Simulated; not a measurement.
Input

```yaml
crystal:
  lattice:
    - [2.5119671679, 0.0, 0.0]
    - [-1.255983584, 2.1754273808, 0.0]
    - [0.0, 0.0, 8.1466532069]
  atoms:
    - { symbol: Co, position: [0.0, 1.0, 1.0], spin: -1.75 }
    - { symbol: Co, position: [0.0, 0.0, 0.5], spin: -1.75 }
    - { symbol: Co, position: [0.3333333333, 0.6666666667, 0.25], spin: -1.769 }
    - { symbol: Co, position: [0.6666666667, 0.3333333333, 0.75], spin: -1.769 }
hamiltonian:
  xc: revpbe
  pseudopotentials:
    kind: paw
    paw:
      Co: "pseudopotentials/Co.paw"
basis:
  ecutwfc: 420
  fft_grid_basis: typed
kpoints:
  mp_grid: { grid: [19, 19, 5], shift: [0, 0, 0] }
magnetization:
  spin_polarized: true
scf:
  occupations: { method: fermi_dirac, width: 0.05 }
```

Terminal output

```
Engine: dft, x86_64-unknown-linux-gnu
Pseudopotentials: kind: paw
Pseudopotential: Co, paw, valence charge 17, recommended cutoff 420 eV (normal) 
Functional definition: revPBE
  parameter kappa = 1.245
  parameter beta = 0.06672455060314922
  exchange = pbe_x(kappa = kappa, mu = beta*pi^2/3)
  correlation = pbe_c(beta = beta)
Crystal: 4 atoms, lattice volume = 44.518 Å³
Basis set: ecut = 420 eV, 873 PW (Γ)
Bands: 46, of which v1, the nominal top of the filled ones, is band 34 counted from 1 (33 counted from 0)
Symmetry: 24 space group operations
Space group: P63/mmc (ITA 194), of the structure as read, at distance tolerance 3.5e-5 Å
Magnetic group: BNS 194.263 (UNI 1493), of the structure as read, at distance tolerance 3.5e-5 Å
k-points: 120 of 1805
Non-local potential: Co, projectors of the file, l = 0: 3, l = 1: 2, l = 2: 3, l = 3: 1
PAW form: soft (Blöchl's): semilocal exchange-correlation on the pseudo side does not see the compensation charge
PAW frozen core: Co, regenerated for the run's functional, and the local potential with it (the file was generated under x = pbe(κ = 0.804, μ = 0.2195149727645171), c = pbe(β = 0.06672455060314922))
PAW one-centre angular grid: Co, 590 points (default); XC on 64 Gauss nodes
Initial density: superposition of atomic densities (chi_scale 0.1, normalization cell)
Starting moments: Σ|m| = 7.038 μB on 4 of 4 sites
Initial wavefunctions: pseudopotential atomic-orbital guess
Functional: x = revpbe(κ = 1.245, μ = 0.2195149727645171), c = pbe(β = 0.06672455060314922)
SCF iter   1: F=—  HF=-20517.238842 eV  |F-HF|=—  |Δ(HF+E_count)|=         —  Δρ=1.07e-1 (↑1.07e-1 ↓1.82e-2)  dr2=4.01e0  dr2_m=8.33e-1  M=-7.030 μB ∫|m|=7.328 μB  β_m=0.30  ethr=3.10e-3  ⟨swp⟩=5.7  Hψ=36576  notcnv=0  defer=33
Mixer restart at iter 1: flushing history
spin=Collinear: Kerker preconditioning applied to the charge; magnetization (m = ρ↑ − ρ↓) channel mixes plain (no charge-response kernel on spin).
SCF iter   2: F=—  HF=-20516.060777 eV  |F-HF|=—  |Δ(HF+E_count)|=    1.18e0  Δρ=4.96e-2 (↑4.96e-2 ↓2.69e-2)  dr2=2.66e-1  dr2_m=5.72e-1  M=-7.039 μB ∫|m|=7.429 μB  β_m=0.40  ethr=3.10e-3  ⟨swp⟩=2.4  Hψ=18013  notcnv=0  defer=841
SCF iter   3: F=—  HF=-20517.380439 eV  |F-HF|=—  |Δ(HF+E_count)|=    1.32e0  Δρ=2.43e-2 (↑1.36e-2 ↓2.43e-2)  dr2=3.00e-2  dr2_m=1.37e-1  M=-6.922 μB ∫|m|=7.433 μB  β_m=0.58  ethr=3.91e-4  ⟨swp⟩=2.4  Hψ=16657  notcnv=0  defer=842
SCF iter   4: F=—  HF=-20518.373251 eV  |F-HF|=—  |Δ(HF+E_count)|=   9.93e-1  Δρ=1.47e-2 (↑9.19e-3 ↓1.47e-2)  dr2=1.46e-1  dr2_m=4.90e-3  M=-6.757 μB ∫|m|=7.388 μB  β_m=0.79  ethr=4.42e-5  ⟨swp⟩=2.2  Hψ=21515  notcnv=0  defer=847
SCF iter   5: F=—  HF=-20518.536196 eV  |F-HF|=—  |Δ(HF+E_count)|=   1.63e-1  Δρ=3.88e-3 (↑1.84e-3 ↓3.88e-3)  dr2=9.82e-3  dr2_m=9.42e-4  M=-6.668 μB ∫|m|=7.356 μB  β_m=0.90  ethr=4.42e-5  ⟨swp⟩=2.0  Hψ=21889  notcnv=0  defer=784
SCF iter   6: F=—  HF=-20518.542905 eV  |F-HF|=—  |Δ(HF+E_count)|=   6.71e-3  Δρ=3.34e-3 (↑3.34e-3 ↓2.47e-3)  dr2=8.11e-3  dr2_m=1.16e-4  M=-6.651 μB ∫|m|=7.360 μB  β_m=0.68  ethr=1.44e-5  ⟨swp⟩=2.0  Hψ=21827  notcnv=0  defer=740
SCF iter   7: F=—  HF=-20518.540718 eV  |F-HF|=—  |Δ(HF+E_count)|=   2.19e-3  Δρ=1.22e-3 (↑6.48e-4 ↓1.22e-3)  dr2=6.92e-4  dr2_m=3.96e-5  M=-6.644 μB ∫|m|=7.362 μB  β_m=0.76  ethr=1.19e-5  ⟨swp⟩=2.0  Hψ=17081  notcnv=0  defer=751
SCF iter   8: F=—  HF=-20518.542005 eV  |F-HF|=—  |Δ(HF+E_count)|=   1.29e-3  Δρ=9.79e-5 (↑9.79e-5 ↓9.37e-5)  dr2=1.13e-5  dr2_m=3.22e-7  M=-6.652 μB ∫|m|=7.366 μB  β_m=0.88  ethr=1.02e-6  ⟨swp⟩=2.0  Hψ=18847  notcnv=0  defer=737
SCF iter   9: F=—  HF=-20518.542015 eV  |F-HF|=—  |Δ(HF+E_count)|=   9.35e-6  Δρ=5.93e-5 (↑5.93e-5 ↓3.50e-5)  dr2=8.55e-7  dr2_m=6.85e-7  M=-6.652 μB ∫|m|=7.366 μB  β_m=0.94  ethr=1.66e-8  ⟨swp⟩=2.0  Hψ=18790  notcnv=0  defer=737
SCF iter  10: F=—  HF=-20518.542015 eV  |F-HF|=—  |Δ(HF+E_count)|=   4.81e-7  Δρ=6.86e-5 (↑6.86e-5 ↓1.99e-5)  dr2=2.50e-6  dr2_m=3.10e-7  M=-6.652 μB ∫|m|=7.366 μB  β_m=0.94  ethr=1.26e-9  ⟨swp⟩=1.4  Hψ=12160  notcnv=0  defer=737
SCF iter  11: F=—  HF=-20518.542015 eV  |F-HF|=—  |Δ(HF+E_count)|=   2.17e-7  Δρ=1.34e-5 (↑1.34e-5 ↓1.06e-5)  dr2=2.48e-7  dr2_m=1.54e-9  M=-6.652 μB ∫|m|=7.366 μB  β_m=0.86  ethr=1.26e-9  ⟨swp⟩=2.0  Hψ=14582  notcnv=0  defer=737
SCF iter  12: F=—  HF=-20518.542015 eV  |F-HF|=—  |Δ(HF+E_count)|=   8.15e-8  Δρ=1.99e-5 (↑1.99e-5 ↓1.06e-5)  dr2=1.87e-7  dr2_m=2.27e-8  M=-6.652 μB ∫|m|=7.366 μB  β_m=0.93  ethr=3.65e-10  ⟨swp⟩=2.0  Hψ=19259  notcnv=0  defer=737
SCF iter  13: F=—  HF=-20518.542015 eV  |F-HF|=—  |Δ(HF+E_count)|=   2.34e-8  Δρ=1.22e-5 (↑1.22e-5 ↓2.18e-6)  dr2=5.91e-8  dr2_m=1.12e-8  M=-6.652 μB ∫|m|=7.366 μB  β_m=0.96  ethr=2.76e-10  ⟨swp⟩=2.0  Hψ=14117  notcnv=0  defer=737
SCF iter  14: F=—  HF=-20518.542015 eV  |F-HF|=—  |Δ(HF+E_count)|=   1.36e-8  Δρ=1.36e-5 (↑1.36e-5 ↓2.99e-6)  dr2=1.03e-7  dr2_m=1.27e-8  M=-6.652 μB ∫|m|=7.366 μB  β_m=0.98  ethr=8.69e-11  ⟨swp⟩=1.7  Hψ=12794  notcnv=0  defer=737
SCF iter  15: F=-20518.542015 eV  HF=-20518.542015 eV  |F-HF|=2.33e-9  |Δ(HF+E_count)|=   4.30e-9  Δρ=1.98e-6 (↑1.98e-6 ↓4.90e-7)  dr2=2.56e-9  dr2_m=2.33e-10  M=-6.652 μB ∫|m|=7.366 μB  ethr=8.69e-11  ⟨swp⟩=1.0  Hψ=23040  notcnv=0
SCF 1 converged in 15 iterations: F = -20518.542015 eV  dr2 = 2.56e-9
SCF converged after 15 iterations
Magnetization: -6.6524 μB (30.6738 up, 37.3262 down)
Absolute magnetization: 7.3687 μB (∫|ρ↑−ρ↓|, with the PAW one-centre terms)
Spin contamination: 0.1285 ħ² per cell (⟨S²⟩ above its minimum at these occupations)
Per-site moments (μB) at R_I (Å): [(-1.7360552990674565, 1.0313592040376993), (-1.736055299067456, 1.0313592040376993), (-1.752811138670028, 1.0313592040376993), (-1.7528111386700282, 1.0313592040376993)]
Free energy (F): -20518.542015 eV
Harris-Foulkes:  -20518.542015 eV  (|F-HF|=2.33e-9)
Internal energy: -20518.512930 eV  (E = F + TS)
E sigma→0 (E₀):  -20518.527473 eV
Entropy (-TS):   -0.029085 eV (-7.271 meV/atom)
Fermi energy:    18.311983 eV
--- Per-component energies (eV) ---
  E_band       = -1008.106851
  E_kinetic    = 1810.859408
  E_local      = -11472.715844  (includes V_loc(G=0)·N_el)
  E_nonlocal   = 1814.874830
  E_hartree    = 4805.143478
  E_xc         = -635.504572
  E_vxc        = -819.072330  (∫ρ·V_xc dr)
  E_paw        = -6074.376339  (= ΣΔE_a)
  E_vpaw       = -1952.340043  (= ΣTr[D̂ρ^β])
  E_aug_tail   = 0.000360  (compensation charges beyond the density's cutoff)
  E_ewald      = -10766.662435
  E_core_change = -0.131816  (= ΣΔE_core)
  E_smearing   = -0.029085  (= −TS)
  E_closure    = 0.000000  (closes the sum)
  Σ components = -20518.542015   (vs F -20518.542015, Δ=0.00e0)
```

The run behind this (4 atoms in its input) needed 23 s of wall time on 2 threads (processor not recorded). The program was a development build.
